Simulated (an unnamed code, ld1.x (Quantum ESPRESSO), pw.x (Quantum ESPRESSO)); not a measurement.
Equation-of-state test of one RRKJ potential (vanadium (V))

ld1.x (Quantum ESPRESSO) 7.5 input, shortened:

```
&input
   title='V', zed=23., rel=1, dft='PBE', iswitch=3,
   config='[Ar] 3d3 4s2 4p0'
 /
 &inputp
   pseudotype=2, tm=.false., lloc=0,
   nlcc=.false.
 /
3
4P  2  1   0.00   0.00  2.55  2.55  0.0
3D  3  2   3.00   0.00  2.10  2.10  0.0
4S  1  0   2.00   0.00  2.35  2.35  0.0
 &test
   configts(1)='3d3 4s2 4p0'
 /
```

Atomic tests: cutoffs needed: 40 Ry and 50 Ry (the cutoffs (Ry, on a coarse ladder) from which the occupation-weighted sum of valence levels, in a spherical-Bessel basis at the reference potential, stays within 10 and 1 mRy of its value at 400 Ry); ghost test: no extra level below or beside the all-electron valence levels (p, d, s, f tested) (spherical-Bessel basis up to 400 Ry, 20 bohr box); largest excitation error: +237 meV (all-electron minus pseudo) for 3d2 4s0 4p0, out of 7 test configurations.

Crystal test: fcc V in pw.x 7.5, no spin, 15³ k-points, Fermi–Dirac smearing 0.01 Ry, cutoffs 60/240 Ry. The reference is all-electron LAPW (unnamed code) with the same functional, mesh and smearing; V0 and B0 come from Birch–Murnaghan fits to the pressures at five volumes. Errors are pseudo minus all-electron; Δ is the rms difference of the E(V) curves that follow from these fits, minima aligned, over ±6 % about the mean V0. Mesh and smearing are coarse, so the numbers serve the comparison and aren't converged zero-temperature values; the lattice is a test structure that the element need not adopt.

All-electron: a0 = 3.820 Å (V0 = 13.94 Å³/atom), B0 = 173.4 GPa.

How far does the potential miss the all-electron equation of state?

mean pressure error (GPa): +17.27. The pressure does not cross zero within the volumes sampled, so no fit is given. This is a poor potential for the solid.

```json
{"V (Å³/atom)": "13.271", "P all-electron (GPa)": "9.40", "P pseudo (GPa)": "29.27"}
{"V (Å³/atom)": "13.620", "P all-electron (GPa)": "4.23", "P pseudo (GPa)": "22.69"}
{"V (Å³/atom)": "13.969", "P all-electron (GPa)": "-0.35", "P pseudo (GPa)": "16.81"}
{"V (Å³/atom)": "14.318", "P all-electron (GPa)": "-4.40", "P pseudo (GPa)": "11.57"}
{"V (Å³/atom)": "14.667", "P all-electron (GPa)": "-7.98", "P pseudo (GPa)": "6.90"}
```

At the middle volume, how do free energy and pressure move when the wave cutoff is lowered (ecutrho kept at four times it)?

```
cutoff (Ry)  shift of F (meV/atom)  shift of P (GPa)
         27                +3616.9           -193.96
         36                 +149.1            -18.26
         48                  +14.0             -0.27
```

The run at the middle volume (120 k-points, 8 iterations) took about 8 s on one core of a shared host (Neoverse-V1, 32 threads, 247 GiB, load 16).
